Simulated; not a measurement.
## Polymorphs and borrowed structures of La2MgSe4

La2MgSe4 was placed in 8 structures, borrowed from other compounds or built from prototypes, and relaxed with PBEsol and then r2SCAN+rVV10 in a plane-wave code, symmetry kept. Energies are static, from a final single point; gaps are the least over its mesh and special points. The cells were built from prototypes, so some may not be known phases; spin polarisation is off.

```
                  start  ends in  volume (Å³/atom)  energy, r2SCAN+rVV10 (meV/atom)  gap, r2SCAN+rVV10 (eV)    shaken (PBEsol)
  K2MgH4 type (No. 139)   I4/mmm             26.40                               87                    1.78       falls 28 meV
 K2PdCl4 type (No. 123)   P4/mmm             27.79                              177                   metal       falls 31 meV
 Cu2HgI4 type (No. 121)    I-42m             28.47                              124                    1.25  returns (7 atoms)
  Li2WS4 type (No. 121)    I-42m             27.70                              136                    1.07       falls 10 meV
   Zr2FeS4 type (No. 8)     C2/m             29.17                                0                    2.05  returns (7 atoms)
  Al2ZnSe4 type (No. 6)       Pm             35.02                              251                    1.88      falls 230 meV
  Al2ZnS4 type (No. 82)      I-4             36.07                              322                    2.67      falls 265 meV
Bi2PbSe4 type (No. 166)     R-3m             29.29                               87                    2.41  returns (7 atoms)
```
Energies count from the lowest cell; the last column tells what a randomly displaced small cell does when relaxed without symmetry, which tests only the distortions that fit it.

Of the symmetric cells the lowest is the one started from Zr2FeS4 type (No. 8), which ends in C2/m (No. 12), 87 meV an atom below the next (K2MgH4 type (No. 139)). With PBEsol some shaken cells land within 15 meV an atom of the lowest symmetric one. Other structures, not tried here, could lie lower.

The cells shaken are PBEsol's, whose volumes can differ from those tabled by ten per cent. The falls are PBEsol's, in meV an atom on the shaken cell's own mesh; a cell that falls isn't a minimum, and its place in the table may change once it distorts.

The cells in order of energy (the first three):
- Zr2FeS4 type (No. 8): C2/m, 29.17 Å³ an atom. La has 6 Se at 2.95–3.05 Å; Mg has 6 Se at 2.68–2.82 Å; Se has 2 Mg at 2.82 Å and 3 La at 3.01–3.05 Å; Se has 1 Mg at 2.68 Å and 3 La at 2.95–3.00 Å.
- K2MgH4 type (No. 139): I4/mmm, 26.40 Å³ an atom. La is surrounded by 5 Se at 2.88–3.20 Å; Mg is surrounded by 6 Se at 2.44–2.79 Å; Se is surrounded by 2 Mg at 2.44 Å and 4 La at 3.20 Å; Se is surrounded by 1 Mg at 2.79 Å and 1 La at 2.88 Å.
- Bi2PbSe4 type (No. 166): R-3m, 29.29 Å³ an atom. Around La lie 6 Se at 2.86–3.18 Å; around Mg lie 6 Se at 2.86 Å; around Se lie 3 La at 2.86 Å; around Se lie 3 Mg at 2.86 Å and 3 La at 3.18 Å.

The lowest symmetric cell:
```
CELL_PARAMETERS angstrom
6.43466 -2.13191 0.36918
6.43466 2.13191 0.36918
-2.52508 0.00000 7.29652
ATOMIC_POSITIONS crystal
La 0.47689 0.47689 0.46348
La 0.03625 0.03625 0.00177
Mg 0.25655 0.25655 0.73262
Se 0.64108 0.64108 0.83240
Se 0.12471 0.12471 0.39691
Se 0.38844 0.38844 0.06834
Se 0.87206 0.87206 0.63284
```

Spin-orbit coupling is left out.

Wall times with 7 atoms in the input: r2SCAN+rVV10 single point (8 runs), 27 to 80 s each; r2SCAN+rVV10 relaxation (8 runs), 85 s to 6 min each; PBEsol relaxation (16 runs), 29 s to 13 min each. They ran on 4 threads of various Arm Neoverse processors. Launch command: `dft run input.yaml --threads 4 --pin off --max-ram 4608MiB --backend cpu --events-out ev --progress --plain --runs-dir out`. The times give a sense of scale, and aren't a controlled comparison. The hosts were shared, and the program was a development build.
